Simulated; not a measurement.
# KCl: a single-point run

Wanted: a converged single-point run for KCl, and a check of what comes out. The structure is shown as the input types it. The cell is built on a prototype (CsCl type) and needn't be the phase found in nature.

Method: density functional or hybrid calculation with the settings of its input, plane waves (as first typed).

1 further run of the same task is left out (it didn't finish).

## 1. The system as given

The structure is cubic, space group Pm-3m (No. 221). Conventional cell: a = 3.771 Å, b = 3.771 Å, c = 3.771 Å, α = 90.00°, β = 90.00°, γ = 90.00°. K (site symmetry m-3m) has 8 Cl at 3.27 Å as nearest neighbours. Around Cl (site symmetry m-3m) lie 8 K at 3.27 Å.

Structure file:

```xyz
2
Lattice="3.7712 0.0000 0.0000 0.0000 3.7712 0.0000 0.0000 0.0000 3.7712" Properties=species:S:1:pos:R:3 pbc="T T T"
K     0.0000    0.0000    0.0000
Cl    1.8856    1.8856    1.8856
```

## 2. The calculation

File input.yaml:

```yaml
crystal:
  lattice:
    - [3.7711682906, 0.0, 0.0]
    - [0.0, 3.7711682906, 0.0]
    - [0.0, 0.0, 3.7711682906]
  atoms:
    - { symbol: K, position: [0.0, 0.0, 0.0] }
    - { symbol: Cl, position: [0.5, 0.5, 0.5] }
kpoints:
  mp_grid: { grid: [4, 4, 4] }
hamiltonian:
  xc: hse06
scf:
  occupations: { method: fixed }
  n_extra_bands: 4
  mixing: { beta: 0.005 }
  max_iter: 80
output:
  forces: true
  stress: true
  eigenvalues: true
```

Launch:

```
$ dft run input.yaml --threads 4 --pin off --max-ram 3686MiB --backend cpu --events-out ev --progress --plain --runs-dir out
```

What happens when this is run?

The run converged and reported no error, with warnings (stress exchange threshold loose, stress scf threshold loose). Its log warns: «output.stress: scf.convergence.dr2_threshold = 1e-7 eV (the SCF's general default) is looser than the 2e-10 eV advised for a printed stress (1e-10 eV for each atom of the ...»

Look at the input: scf.mixing.beta is 0.005. What could go wrong: mixing too weak. Here it converged all the same; such a setting changes the road, not the converged state.

Run again and compare: delete scf.mixing.beta (the default then holds).

Of two timed runs behind this (inputs of 2 atoms), the shorter needed 3.2 s of wall time and the longer 3.4 s, on 4 threads (processor not recorded). Among them: HSE06 single point, 3.2 s. The program was a development build.
